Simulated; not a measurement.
The elements of this relaxed trial crystal are hidden behind letters.

```
lattice vectors (Å)
   4.1811    0.0000    0.0000
   0.0000    4.1811    0.0000
   0.0000    0.0000    9.2527
fractional positions
X 0.5000 0.5000 0.0000
X 0.5000 0.5000 0.5000
X 0.5000 0.0000 0.2535
X 0.5000 0.0000 0.7465
X 0.0000 0.5000 0.2535
X 0.0000 0.5000 0.7465
Z 0.0000 0.0000 0.5000
Q 0.0000 0.0000 0.0000
```

These are results of DFT PBE, scalar-relativistic, plane waves, PAW, not measurements. Plane waves to 420 eV, an 8×8×4 mesh through Γ for the 8-atom cell and 0.10 eV Gaussian smearing; no spin polarisation.

| Item | Value |
| --- | --- |
| Space group | P4/mmm (No. 123) |
| Conventional cell | a = 4.181 Å, c = 9.253 Å |
| Volume per atom | 20.22 Å³ |
| Density | 7.40 g/cm³ |
| Formation energy | −0.21 eV/atom |
| Gap on the 8×8×4 mesh of the 8-atom cell | 0 eV (a metal) |

Energies are uncorrected and count from the elements' standard states at the same level.

**Question.** X is a d-block element of period 5, Z is a p-block element of period 4 and Q is a d-block element of period 5. Which elements are they?

**Answer.** X = Zr, Z = Ge, Q = Ru, so the formula is Zr6GeRu. Density times volume gives a mean mass of 7.40 × 20.22/1.6605 = 90.1 u per atom, and this set has 90.1 u. Zr on a site of symmetry 4/mmm is surrounded by 4 Ru at 2.96 Å and 8 Zr at 3.14 Å; Ge is surrounded by 12 Zr at 2.96–3.09 Å; around Ru lie 4 Zr at 2.96 Å and 8 Zr at 3.14 Å; 2 more sites not described. Other sets within the hints have nearly the same mass, so mass alone doesn't settle it; this one was computed.

Symmetry constrained the relaxation, so the result can be a saddle point. Another cell of the same search, in P4/mmm, lies 89 meV/atom lower, so this cell isn't the stable form at this level.

Wall-clock times with 8 atoms in the input, where recorded: PBE single point, 33 s; PBE cell relaxation (3 runs), 58 s to 3.7 min each. They ran on one thread of Intel Xeon at 2.7 GHz. Launch command: `dft run input.yaml --threads 1 --pin off --max-ram 2560MiB --backend cpu --events-out ev --progress --plain --runs-dir out`. The times give a sense of scale, and aren't a controlled comparison. The hosts were shared, and the program was a development build.
